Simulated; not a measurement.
LiAlO2 (R-3m): one-shot GW input and result

Theory: unnamed-code-dev, G0W0@PBE, plasmon-pole screening, hand-made PAW set at its accurate level.

Input:

```json
{
 "crystal": {"lattice": [[1.351, 0.78, 4.567667], [-1.351, 0.78, 4.567667], [0.0, -1.56, 4.567667]], "atoms": [{"symbol": "Al", "position": [0.0, 0.0, 0.0]}, {"symbol": "Li", "position": [0.5, 0.5, 0.5]}, {"symbol": "O", "position": [0.25, 0.25, 0.25]}, {"symbol": "O", "position": [0.75, 0.75, 0.75]}]},
 "basis": {"precision": "f64", "xc_grid": 2},
 "kpoints": {"mp_grid": {"grid": [4, 4, 4], "shift": [0, 0, 0]}},
 "hamiltonian": {"xc": "pbe", "dispersion": "none", "pseudopotentials": {"kind": "paw", "source": "dft", "level": "accurate"}},
 "magnetization": {"spin_polarized": false},
 "scf": {"lower_state_search": "off", "max_iter": 200, "occupations": {"method": "fixed"}, "convergence": {"dr2_threshold": "1e-10 eV"}},
 "output": {},
 "gw": {"n_empty_bands": 186, "ecut_chi": 200, "ecutfock_ratio": 2, "qp_bands": ["v8", "c2"], "plasmon_pole_fit_frequency": 27.64}
}
```

Linearised quasiparticle energies, zero at the top filled Kohn-Sham level among these points. VB is the top filled band, CB the lowest empty one. The wave cutoff came out at 1050 eV.

| k | band | ε_KS (eV) | Σx − Vxc (eV) | Σc (eV) | Z | ε_QP (eV) |
| --- | --- | --- | --- | --- | --- | --- |
| Γ | VB | 0.00 | -5.61 | 3.81 | 0.81 | -1.46 |
| Γ | CB | 6.71 | 5.68 | -4.00 | 0.84 | 8.13 |
| Γ | VB-3 | -0.67 | -5.84 | 3.90 | 0.81 | -2.24 |
| Γ | VB-5 | -5.88 | -7.17 | 4.46 | 0.79 | -8.02 |
| Γ | CB+1 | 8.76 | 5.69 | -4.30 | 0.86 | 9.95 |

The gap (direct at Γ) opens from 6.71 eV to 9.59 eV.

The cell is a model at fixed atoms and needn't be the relaxed known crystal. The mesh is coarse, so these are values at the stated settings, not converged ones. Band sums or response are cut, so the gap isn't at its basis limit. The gap is read on the mesh, and the crystal's band edges can lie off it.
